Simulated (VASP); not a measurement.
Write the native input for VASP 6.6.1 that does the following.

```
Task                   : electrostatic potential
Functional             : PBE
Potentials or basis    : VASP PAW PBE potentials, release 64 (Al, N, Ga_d)
Cutoff                 : 520 eV
k mesh                 : 7 × 5 × 1
Occupations            : gaussian, width 0.05 eV
Spin                   : no spin polarisation
Further INCAR settings : ALGO = Normal; EDIFF = 1e-06
```

The structure of AlGaN2 (an interface model) lies in POSCAR:

```
AlGaN2                                  
1.0
    3.1869311255      0.0000000000      0.0000000000
    0.0000000000      4.5070012200      0.0000000000
    0.0000000000      0.0000000000     25.2415453854
  Al              N               Ga            
     8    16     8
Direct
     0.0000000000000000    0.9995268405568253    0.9968172074802810
     0.5000000000000000    0.5001132345127891    0.0577860347460095
     0.0000000000000000    0.0001766466006652    0.1186359243991939
     0.5000000000000000    0.4998785431289499    0.1797099545248825
     0.0000000000000000    0.9998924740264975    0.2406228031876244
     0.5000000000000000    0.5001194587653915    0.3017282907807492
     0.0000000000000000    0.0000248330088033    0.3625754565162828
     0.5000000000000000    0.4993513504217393    0.4235164605173646
     0.0000000000000000    0.2549489123016638    0.0575737049678860
     0.5000000000000000    0.7590954177119348    0.9977094102697960
     0.0000000000000000    0.2537608108580187    0.1796430984310327
     0.5000000000000000    0.7539741667839107    0.1187670555319547
     0.0000000000000000    0.2539016254884081    0.3016028594918151
     0.5000000000000000    0.7536580875966141    0.2406989516022374
     0.0000000000000000    0.2590838005001735    0.4226434250776721
     0.5000000000000000    0.7548550385629060    0.3627847247766828
     0.0000000000000000    0.2458877904507732    0.5500507685567412
     0.5000000000000000    0.7423381144879969    0.4851398881742414
     0.0000000000000000    0.2471511474356342    0.6780795862498031
     0.5000000000000000    0.7467253386606476    0.6139233060481754
     0.0000000000000000    0.2469075756826429    0.8062309165299573
     0.5000000000000000    0.7472874211164132    0.7421071566986499
     0.0000000000000000    0.2423616674224210    0.9351310890449311
     0.5000000000000000    0.7460307538352136    0.8701378590801293
     0.0000000000000000    0.9989056114325955    0.4859374210871575
     0.5000000000000000    0.4988613232743215    0.5498689249662061
     0.0000000000000000    0.9989032991620284    0.6140495811678546
     0.5000000000000000    0.4994214112127660    0.6780232640762553
     0.0000000000000000    0.9994927885268216    0.7421511956770556
     0.5000000000000000    0.4990906039159234    0.8061145920156885
     0.0000000000000000    0.9991224335852787    0.8703285599341006
     0.5000000000000000    0.4991514789732315    0.9343180473916129
```

One way to write it, as run:

INCAR

```
PREC = Accurate ; ENCUT = 520
EDIFF = 1E-6 ; ISMEAR = 0
SIGMA = 0.05 ; LREAL = F
LASPH = T ; NELM = 80
ALGO = Normal ; ISIF = 2
LWAVE = F ; LCHARG = T
GGA = PE ; LVHAR = T
KPAR = 8
```

KPOINTS

```
regular mesh
0
Gamma
  7 5 1
```

Potentials or basis: VASP PAW PBE potentials, release 64 (Al, N, Ga_d).

The run is started by

```sh
$ cat potpaw_PBE.64/Al/POTCAR potpaw_PBE.64/N/POTCAR potpaw_PBE.64/Ga_d/POTCAR > POTCAR
$ mpirun -np 8 vasp_std > vasp.out
```

It gave:

| Item | Value |
| --- | --- |
| Pressure | -2.0 GPa |
| Largest force | 0.015 eV/Å |
| Band gap on the k mesh | 2.02 eV, direct |

Wall time 3.1 min on 8 MPI ranks on Intel(R) Xeon(R) Platinum 8488C (Sapphire Rapids) (shared host), peak memory 0.63 GiB a rank.
